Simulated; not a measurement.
# Polymorphs of Sn2Bi2S

All numbers below come from an electronic-structure code, DFT PBE, scalar-relativistic, plane waves, PAW. Settings: cutoff 420 eV, Γ-centred meshes spaced at most about 0.3 Å⁻¹, and about 0.25 Å⁻¹ or finer for metals (2π included), Gaussian smearing. No spin polarisation.

The zero of energy is the elements' standard structures at the same level; no fitted shifts are applied. The references include grey tin.

Temperature and zero-point effects are left out. Only the structures computed here compete, so a lower one can exist. Spin–orbit coupling, which can matter for Bi, is left out. The reference form of S is held partly by dispersion forces, which this level lacks.

Invented guesses were relaxed alike, and ends that match in structure were merged. ΔE counts from the first row. Coordination counts Bi or Sn atoms around S (for each partner element, those within 1.25 times its shortest distance or 1.15 times the sum of covalent radii, where it is the nearest in units of that sum or under 1.3; the shortest distance is added where it exceeds 1.18 times the sum of covalent radii). The ends were matched against large subsets of the Crystallography Open Database and the Materials Project, so a missing match doesn't prove that a structure is unreported.

```tsv
#	reached from	type and space group	atoms	Å³/atom	coordination	ΔE (meV/atom)	gap on mesh (eV)	in databases
1	SrCd2Sb2 type (P-3m1)	P-3m1 (No. 164)	5	29.4	S 6 from 3.0 Å	0	0.00	no match
2	random cell	P6/mmm (No. 191)	5	43.1	S 2	134	0.00	no match
3	random cell	P6/mmm (No. 191)	5	41.0	S 2	190	0.00	no match
4	random cell	P4/mmm (No. 123)	5	49.8	S 6	570	0.00	no match
```

The lowest: Space group P-3m1 (No. 164), trigonal, a = 4.299 Å, c = 9.198 Å. Sn is surrounded by 3 Sn at 3.08 Å and 3 Bi at 3.14 Å; around Bi lie 3 S at 3.04 Å and 3 Sn at 3.14 Å; around S lie 6 Bi at 3.04 Å. Its energy over the elements is +0.07 eV/atom. The separate elements lie lower, so it is unstable against them. An observed structure of this formula, if there is one, may be missing.

```
CELL_PARAMETERS angstrom
4.29920 0.00000 0.00000
-2.14960 3.72322 0.00000
0.00000 0.00000 9.19810
ATOMIC_POSITIONS crystal
Sn 0.33333 0.66667 0.59923
Sn 0.66667 0.33333 0.40077
Bi 0.33333 0.66667 0.19138
Bi 0.66667 0.33333 0.80862
S 0.00000 0.00000 0.00000
```

The second: Space group P6/mmm (No. 191), hexagonal, a = 5.506 Å, c = 8.213 Å. Sn has 1 S at 2.44 Å, 1 Sn at 3.33 Å and 6 Bi at 3.59 Å; Bi has 3 Bi at 3.18 Å and 6 Sn at 3.59 Å; S is surrounded by 2 Sn at 2.44 Å. Counting Bi or Sn atoms around S, the first has S 6 from 3.0 Å and the second has S 2. Cells relaxed within their symmetry can be saddle points.

```yaml
crystal:
  lattice:
    - [5.50572, 0.00000, 0.00000]
    - [-2.75286, 4.76809, 0.00000]
    - [0.00000, 0.00000, 8.21267]
  atoms:
    - { symbol: Sn, position: [0.00000, 0.00000, 0.29704] }
    - { symbol: Sn, position: [0.00000, 0.00000, 0.70296] }
    - { symbol: Bi, position: [0.33333, 0.66667, 0.50000] }
    - { symbol: Bi, position: [0.66667, 0.33333, 0.50000] }
    - { symbol: S, position: [0.00000, 0.00000, 0.00000] }
```

Some structure types and database cells were kept out of the candidates from the start, so a known form may be missing.
